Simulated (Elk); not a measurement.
**A metal with nuclear charge 42.30 (Mo–Tc)**

The nuclei carry fractional charges, and the cell as many electrons: an alchemical model of alloying.

Elk 11.2.3 (with local patches), all-electron APW+lo, PBE, scalar-relativistic bands, R·Kmax = 7.5, lmax = 8, energies extrapolated to zero smearing, Fermi–Dirac smearing of 0.054 eV, spheres of 2.48 bohr, meshes bcc 17×17×17, fcc 16×16×16, hcp 15×15×9; all structures at 16.23 Å³/atom, hcp at c/a = 1.62. For eight real non-magnetic metals such differences agreed with a second LAPW code within 2 meV/atom on the same meshes, but the meshes themselves leave up to 10 meV/atom. N(EF) comes from the interpolated density of states. The volume was set, not relaxed.

```csv
structure,"E − E(bcc, no spin) (meV/atom)","N(EF), interpolated DOS (states/eV/atom)"
bcc,0.0,?
fcc,210.2,?
hcp,264.2,1.67
```

(1) What belongs in the row "bcc", column "N(EF), interpolated DOS (states/eV/atom)"?

(2) Fill in "N(EF), interpolated DOS (states/eV/atom)" for the row "fcc".

## Answers

(1) 0.97.

(2) 1.19.

Time and hardware: 3 timed runs behind this needed 15 to 36 s of wall time each, on one thread of Arm Neoverse V1. Launch command: `OMP_NUM_THREADS=1 elk`. The hosts were shared, so the times are rough.
